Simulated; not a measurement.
The cell below belongs to a search over invented structures; it isn't taken from experiment.

Input and command of a plane-wave DFT calculation:

```yaml
crystal:
  lattice:
    - [-2.03215592, 2.03215592, 14.36951235]
    - [2.03215592, -2.03215592, 14.36951235]
    - [2.03215592, 2.03215592, -14.36951235]
  atoms:
    - { symbol: Al, position: [0.85, 0.35, 0.5] }
    - { symbol: Al, position: [0.65, 0.15, 0.5] }
    - { symbol: Ga, position: [0.25, 0.75, 0.5] }
    - { symbol: Ga, position: [0.45, 0.95, 0.5] }
    - { symbol: Ga, position: [0.05, 0.55, 0.5] }
    - { symbol: Sb, position: [0.7, 0.7, 0.0] }
    - { symbol: Sb, position: [0.3, 0.3, 0.0] }
    - { symbol: Sb, position: [0.9, 0.9, 0.0] }
    - { symbol: Sb, position: [0.5, 0.5, 0.0] }
    - { symbol: Sb, position: [0.1, 0.1, 0.0] }
basis:
  ecutwfc: 420
kpoints:
  mp_grid: { grid: [6, 6, 6] }
hamiltonian:
  xc: pbe
scf:
  occupations: { method: gaussian, width: 0.1 }
  lower_state_search: "off"
output:
  forces: true
  stress: true
  eigenvalues: true
relax:
  adjacent_minimum: "off"
  f_tol: 0.04
  max_steps: 70
  cell: { stress_tol: 0.4 }
```

```bash
dft run input.yaml --threads 4 --pin off --max-ram 8192MiB --backend cpu --events-out ev --progress --plain --runs-dir out
```

Processor: Intel(R) Xeon(R) Platinum 8259CL CPU @ 2.50GHz (Skylake/Cascade Lake), 4 threads, on a host shared with other jobs.

Question: Estimate time, memory and problem size.

Answer: About 88 s, peak memory 1.1 GiB. It solves 72 bands at 30 k points (after reduction by symmetry) with about 5963 plane waves (on the last cell), in 43 SCF iterations over 6 ionic steps.
